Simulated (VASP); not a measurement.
# Si8H in VASP: work function with PBE

Aim: the work function of Si8H with PBE.

Everything below comes from runs of VASP 6.6.1. Logs are shortened: lines on timing, memory, paths and dates and some standing lists are left out, and cuts for length are marked.

### Step 1. The structure

The cell holds a slab with vacuum, 9 atoms: a = 3.867 Å, b = 3.867 Å, c = 29.625 Å, α = 90.00°, β = 90.00°, γ = 120.00°.

The cell was built by a generator and needn't be a form met in nature.

### Step 2. Work function, PBE

Contents of INCAR:

```
  ALGO = Fast
  DIPOL = 0.5 0.5 0.500
  EDIFF = 1E-7
  ENCUT = 520
  GGA = PE
  IDIPOL = 3
  ISIF = 2
  ISMEAR = 0
  KPAR = 2
  LASPH = True
  LCHARG = True
  LDIPOL = True
  LREAL = False
  LVACPOTAV = True
  LVHAR = True
  LWAVE = False
  NELM = 60
  PREC = Accurate
  SIGMA = 0.05
```

Contents of KPOINTS:

```
k-points
0
Gamma
  10 10 1
```

Contents of POSCAR:

```
Si8H                                    
1.0
    3.8668983000      0.0000000000      0.0000000000
   -1.9334491000      3.3488322000      0.0000000000
    0.0000000000      0.0000000000     29.6252887400
  Si              H             
     8     1
Direct
     0.0000000000000000    0.0000000000000000    0.3535289869709256
     0.6666669999999968    0.3333330000000032    0.3792132138093561
     0.6666669999999968    0.3333330000000032    0.4590368592406854
     0.3333330000000032    0.6666669999999968    0.4856567205460066
     0.3333330000000032    0.6666669999999968    0.5658014268243199
     0.0000000000000000    0.0000000000000000    0.5919445729747562
     0.0000000000000000    0.0000000000000000    0.6724951653393588
     0.6666669999999968    0.3333330000000032    0.6936043377289072
     0.0000000000000000    0.0000000000000000    0.3027558065656815
```

Potentials or basis: VASP PAW PBE potentials, release 64 (Si, H).

Run with:

```console
> cat potpaw_PBE.64/Si/POTCAR potpaw_PBE.64/H/POTCAR > POTCAR
> mpirun -np 2 vasp_std > vasp.out
```

OUTCAR:

```text
EDIFF = 1E-7
   ENCUT = 520
   GGA = PE
   ISIF = 2
   ISMEAR = 0
   LASPH = True
   LREAL = False
   NELM = 60
   PREC = Accurate

 ion  position               nearest neighbor table
   1  0.000  0.000  0.354-   9 1.50   2 2.36   2 2.36   2 2.36
   2  0.667  0.333  0.379-   1 2.36   1 2.36   1 2.36   3 2.36
   3  0.667  0.333  0.459-   2 2.36   4 2.37   4 2.37   4 2.37
   4  0.333  0.667  0.486-   3 2.37   3 2.37   3 2.37   5 2.37
   5  0.333  0.667  0.566-   6 2.36   6 2.36   6 2.36   4 2.37
   6  0.000  0.000  0.592-   5 2.36   5 2.36   5 2.36   7 2.39
   7  0.000  0.000  0.672-   8 2.32   8 2.32   8 2.32   6 2.39
   8  0.667  0.333  0.694-   7 2.32   7 2.32   7 2.32
   9  0.000  0.000  0.303-   1 1.50

  LATTYP: Found a hexagonal cell.
 ALAT       =     3.8668983000
 C/A-ratio  =     7.6612536565

  Lattice vectors:

 A1 = (   3.8668983000,   0.0000000000,   0.0000000000)
 A2 = (  -1.9334491000,   3.3488322000,   0.0000000000)
 A3 = (   0.0000000000,   0.0000000000,  29.6252887400)

Analysis of symmetry for initial positions (statically):
=====================================================================
 Subroutine PRICEL returns:
 Original cell was already a primitive cell.

 Routine SETGRP: Setting up the symmetry group for a
 hexagonal supercell.

 Subroutine GETGRP returns: Found  6 space group operations
 (whereof  6 operations were pure point group operations)
 out of a pool of 24 trial point group operations.

The static configuration has the point symmetry C_3v.

Analysis of symmetry for dynamics (positions and initial velocities):
=====================================================================
 Subroutine PRICEL returns:
 Original cell was already a primitive cell.

 Routine SETGRP: Setting up the symmetry group for a
 hexagonal supercell.

 Subroutine GETGRP returns: Found  6 space group operations
 (whereof  6 operations were pure point group operations)
 out of a pool of 24 trial point group operations.

The dynamic configuration has the point symmetry C_3v.

 Subroutine INISYM returns: Found  6 space group operations
 (whereof  6 operations are pure point group operations),
 and found     1 'primitive' translations

----------------------------------------------------------------------------------------

                                     Primitive cell

  volume of cell :     383.6354

  direct lattice vectors                    reciprocal lattice vectors
     3.866898300  0.000000000  0.000000000     0.258605198  0.149305775  0.000000000
    -1.933449100  3.348832200  0.000000000     0.000000000  0.298611558  0.000000000
     0.000000000  0.000000000 29.625288740     0.000000000  0.000000000  0.033754945

  length of vectors
     3.866898300  3.866898308 29.625288740     0.298611558  0.298611558  0.033754945

  position of ions in fractional coordinates (direct lattice)
     0.000000000  0.000000000  0.353528987
     0.666667000  0.333333000  0.379213214
     0.666667000  0.333333000  0.459036859
     0.333333000  0.666667000  0.485656721
     0.333333000  0.666667000  0.565801427
     0.000000000  0.000000000  0.591944573
     0.000000000  0.000000000  0.672495165
     0.666667000  0.333333000  0.693604338
     0.000000000  0.000000000  0.302755807

  ion indices of the primitive-cell ions
   primitive index   ion index
                 1           1
                 2           2
                 3           3
                 4           4
                 5           5
                 6           6
                 7           7
                 8           8
                 9           9

----------------------------------------------------------------------------------------

 KPOINTS: k-points

Automatic generation of k-mesh.
 Grid dimensions read from file:
 generate k-points for:   10   10    1

 Generating k-lattice:

  Cartesian coordinates                     Fractional coordinates (reciprocal lattice)
     0.025860520  0.014930578  0.000000000     0.100000000  0.000000000  0.000000000
     0.000000000  0.029861156  0.000000000     0.000000000  0.100000000  0.000000000
     0.000000000  0.000000000  0.033754945     0.000000000  0.000000000  1.000000000

  Length of vectors
     0.029861156  0.029861156  0.033754945

  Shift w.r.t. Gamma in fractional coordinates (k-lattice)
     0.000000000  0.000000000  0.000000000

 Subroutine IBZKPT returns following result:
 ===========================================

 Found     14 irreducible k-points:

 Following reciprocal coordinates:
            Coordinates               Weight
  0.000000  0.000000  0.000000      1.000000
  0.100000 -0.000000  0.000000      6.000000
  0.200000 -0.000000  0.000000      6.000000
  0.300000 -0.000000  0.000000      6.000000
  0.400000 -0.000000  0.000000      6.000000
  0.500000  0.000000  0.000000      3.000000
  0.100000  0.100000  0.000000      6.000000
  0.200000  0.100000  0.000000     12.000000
  0.300000  0.100000  0.000000     12.000000
  0.400000  0.100000  0.000000     12.000000
  0.200000  0.200000  0.000000      6.000000
  0.300000  0.200000  0.000000     12.000000
  0.400000  0.200000  0.000000      6.000000
  0.300000  0.300000  0.000000      6.000000
   k-points           NKPTS =     14   k-points in BZ     NKDIM =     14   number of bands    NBANDS=     21
   number of dos      NEDOS =    301   number of ions     NIONS =      9
   total plane-waves  NPLWV = 201600
   dimension x,y,z NGX =    30 NGY =   30 NGZ =  224
   dimension x,y,z NGXF=    60 NGYF=   60 NGZF=  448
   ions per type =               8   1
   NGX,Y,Z   is equivalent  to a cutoff of  12.90, 12.90, 12.57 a.u.
   NGXF,Y,Z  is equivalent  to a cutoff of  25.80, 25.80, 25.14 a.u.
 SYSTEM =  unknown system
   PREC   = accura    normal or accurate (medium, high low for compatibility)
   ISTART =      0    job   : 0-new  1-cont  2-samecut
   ICHARG =      2    charge: 1-file 2-atom 10-const
   ISPIN  =      1    spin polarized calculation?
   LNONCOLLINEAR =      F non collinear calculations
   LSORBIT =      F    spin-orbit coupling
   LASPH  =      T    aspherical Exc in radial PAW
   ENCUT  =  520.0 eV  38.22 Ry    6.18 a.u.   7.19  7.19 55.08*2*pi/ulx,y,z
   NELM   =     60;   NELMIN=  2; NELMDL= -5     # of ELM steps
   EDIFF  = 0.1E-06   stopping-criterion for ELM
   LREAL  =      F    real-space projection
   EDIFFG = 0.1E-05   stopping-criterion for IOM
   NSW    =      0    number of steps for IOM
   IBRION =     -1    ionic relax: 0-MD 1-quasi-New 2-CG
   NFREE  =      0    steps in history (QN), initial steepest desc. (CG)
   ISIF   =      2    stress and relaxation
   ISYM   =      2    0-nonsym 1-usesym 2-fastsym
   POTIM  = 0.5000    time-step for ionic-motion
   TEBEG  =    0.0;   TEEND  =   0.0 temperature during run
   PSTRESS=    0.0 pullay stress
   NELECT =      33.0000    total number of electrons
   NUPDOWN=      -1.0000    fix difference up-down
   EMIN   =  10.00;   EMAX   =-10.00  energy-range for DOS
   EFERMI =   0.00;   METHOD = LEGACY
   ISMEAR =     0;   SIGMA  =   0.05  broadening in eV -4-tet -1-fermi 0-gaus
   EFERMI_NEDOS =   21; number of points for ismear=-14 and -15
   IALGO  =     68    algorithm
   IMIX   =      4    mixing-type and parameters
     AMIX     =   0.40;   BMIX     =  1.00
     AMIX_MAG =   1.60;   BMIX_MAG =  1.00
  volume/ion in A,a.u.               =      42.63       287.66
  Fermi-wavevector in a.u.,A,eV,Ry     =   0.722670  1.365648  7.105665  0.522252
  Thomas-Fermi vector in A             =   1.812691
   LORBIT       =      0    0 simple, 1 ext, 2 COOP (PROOUT), +10 PAW based schemes
   GGA     = PE    functional components
   LHFCALC =     F    Hartree Fock is set to
   AEXX    =    0.0000 exact exchange contribution
   IVDW    =     0    specifies the selected vdW correction
   LEPSILON=     F    determine dielectric tensor
   LRPA    =     F    only Hartree local field effects (RPA)
 non-spin polarized calculation
 RMM-DIIS sequential band-by-band and
 Gauss-broadening in eV      SIGMA  =   0.05
  energy-cutoff  :      520.00
  volume of cell :      383.64
 maximum number of plane-waves:     10373
 NGX is ok and might be reduce to    30
   NGX = 15   NGY = 15   NGZ =111

 dipolmoment           0.000000      0.000000     -0.000932 electrons x Angstroem

 number of electron      33.0000004 magnetization

 dipolmoment           0.000000      0.000000      0.016250 electrons x Angstroem

 Free energy of the ion-electron system (eV)
  ---------------------------------------------------
  ext. energy  EPLUGINS =         0.00000000
  ---------------------------------------------------
  free energy    TOTEN  =       -45.42148546 eV

  energy without entropy =      -45.41624750  energy(sigma->0) =      -45.41886648

 E-fermi :  -0.0445     XC(G=0):  -4.5283

 val. band max:       -0.1019527003   @ k =   0.3000   0.2000   0.0000
 cond. band min:      -0.0406145324   @ k =   0.3000  -0.0000   0.0000
 fundamental gap:      0.0613381679
 Fermi energy:        -0.0444705272

 k-point     1 :       0.0000    0.0000    0.0000
  band No.  band energies     occupation
      1     -11.9839      2.00000
      2     -11.5588      2.00000
      3     -10.8755      2.00000
      4     -10.1354      2.00000
      5      -6.7950      2.00000
      6      -5.5294      2.00000
[... 13 lines left out ...]
     20       1.9228      0.00000
     21       2.4495      0.00000

 k-point     2 :       0.1000   -0.0000    0.0000
  band No.  band energies     occupation
      1     -11.8698      2.00000
      2     -11.4456      2.00000
      3     -10.7633      2.00000
      4     -10.0221      2.00000
      5      -6.7488      2.00000
      6      -5.4961      2.00000
[... 13 lines left out ...]
     20       2.2287      0.00000
     21       2.4924      0.00000

 k-point     3 :       0.2000   -0.0000    0.0000
  band No.  band energies     occupation
      1     -11.5315      2.00000
      2     -11.1105      2.00000
      3     -10.4326      2.00000
      4      -9.6882      2.00000
      5      -6.6762      2.00000
      6      -5.5033      2.00000
[... 13 lines left out ...]
     20       2.1324      0.00000
     21       2.4185      0.00000

 k-point     4 :       0.3000   -0.0000    0.0000
  band No.  band energies     occupation
      1     -10.9859      2.00000
      2     -10.5741      2.00000
      3      -9.9094      2.00000
      4      -9.1620      2.00000
      5      -6.8532      2.00000
      6      -6.0022      2.00000
[... 13 lines left out ...]
     20       1.8867      0.00000
     21       2.0952      0.00000

 k-point     5 :       0.4000   -0.0000    0.0000
  band No.  band energies     occupation
      1     -10.2876      2.00000
      2      -9.9104      2.00000
      3      -9.3070      2.00000
      4      -8.5909      2.00000
      5      -7.4260      2.00000
      6      -6.8783      2.00000
[... 13 lines left out ...]
     20       1.5772      0.00000
     21       1.6963      0.00000
[... 142 lines left out ...]
     20       3.1750      0.00000
     21       3.4483      0.00000

 k-point    12 :       0.3000    0.2000    0.0000
  band No.  band energies     occupation
      1      -9.9783      2.00000
      2      -9.6131      2.00000
      3      -9.0292      2.00000
      4      -8.3108      2.00000
      5      -7.5746      2.00000
      6      -6.9557      2.00000
[... 13 lines left out ...]
     20       2.8820      0.00000
     21       3.0883      0.00000

 k-point    13 :       0.4000    0.2000    0.0000
  band No.  band energies     occupation
      1      -9.4346      2.00000
      2      -9.2249      2.00000
      3      -8.8437      2.00000
      4      -8.2762      2.00000
      5      -7.7047      2.00000
      6      -7.0656      2.00000
[... 13 lines left out ...]
     20       2.5811      0.00000
     21       2.9496      0.00000

 k-point    14 :       0.3000    0.3000    0.0000
  band No.  band energies     occupation
      1      -9.2950      2.00000
      2      -9.0510      2.00000
      3      -8.7232      2.00000
      4      -8.2920      2.00000
      5      -7.6511      2.00000
      6      -7.1797      2.00000
[... 13 lines left out ...]
     20       2.4753      0.00000
     21       3.4461      0.00000

------------------------ aborting loop because EDIFF is reached ----------------------------------------

  FORCE on cell =-STRESS in cart. coord.  units (eV):
  Direction    XX          YY          ZZ          XY          YZ          ZX
  --------------------------------------------------------------------------------------
  -------------------------------------------------------------------------------------
  Total        0.6274622      0.6274622     -0.0228401      0.0000000     -0.0000000     -0.0000000
  in kB        2.6204713      2.6204713     -0.0953870      0.0000000     -0.0000000     -0.0000000
  external PRESSURE =       1.7151852 kB  Pullay stress =       0.0000000 kB

 VOLUME and BASIS-vectors are now :
 -----------------------------------------------------------------------------
  energy-cutoff  :      520.00
  volume of cell :      383.64
      direct lattice vectors                 reciprocal lattice vectors
     3.866898300  0.000000000  0.000000000     0.258605198  0.149305775  0.000000000
    -1.933449100  3.348832200  0.000000000     0.000000000  0.298611558  0.000000000
     0.000000000  0.000000000 29.625288740     0.000000000  0.000000000  0.033754945

 POSITION                                       TOTAL-FORCE (eV/Angst)
 -----------------------------------------------------------------------------------
      0.00000      0.00000     10.47340         0.000000      0.000000     -0.000737
      1.93345      1.11628     11.23430        -0.000000      0.000000      0.001464
      1.93345      1.11628     13.59910         0.000000     -0.000000     -0.000534
     -0.00000      2.23256     14.38772         0.000000      0.000000     -0.001695
     -0.00000      2.23256     16.76203        -0.000000      0.000000      0.002137
      0.00000      0.00000     17.53653         0.000000      0.000000     -0.000790
      0.00000      0.00000     19.92286         0.000000     -0.000000     -0.001615
      1.93345      1.11628     20.54823        -0.000000      0.000000      0.001819
      0.00000      0.00000      8.96923        -0.000000      0.000000     -0.000048
 -----------------------------------------------------------------------------------
    total drift:                               -0.000068      0.000039     -0.000087

  FREE ENERGIE OF THE ION-ELECTRON SYSTEM (eV)
  ---------------------------------------------------
  free  energy   TOTEN  =       -45.4214854602 eV

  energy  without entropy=      -45.4162475018  energy(sigma->0) =      -45.41886648

 vacuum level on the upper side and lower side of the slab         4.551         4.324
```

Run time: 77 s. Hardware: 2 MPI ranks of AMD EPYC 9R45 (Zen 5), shared host; peak memory 0.48 GiB.

Results:

* Free energy: -45.4215 eV
* Band gap on the k mesh: none (metal or under the smearing width)
* Work function of the upper face: 4.60 eV
* Work function of the lower face: 4.37 eV

Forces in eV/Å, atoms in the order of the input:
```
Si   0.000  0.000 -0.001
Si   0.000  0.000  0.001
Si   0.000  0.000 -0.001
Si   0.000  0.000 -0.002
Si   0.000  0.000  0.002
Si   0.000  0.000 -0.001
Si   0.000  0.000 -0.002
Si   0.000  0.000  0.002
H    0.000  0.000  0.000
```
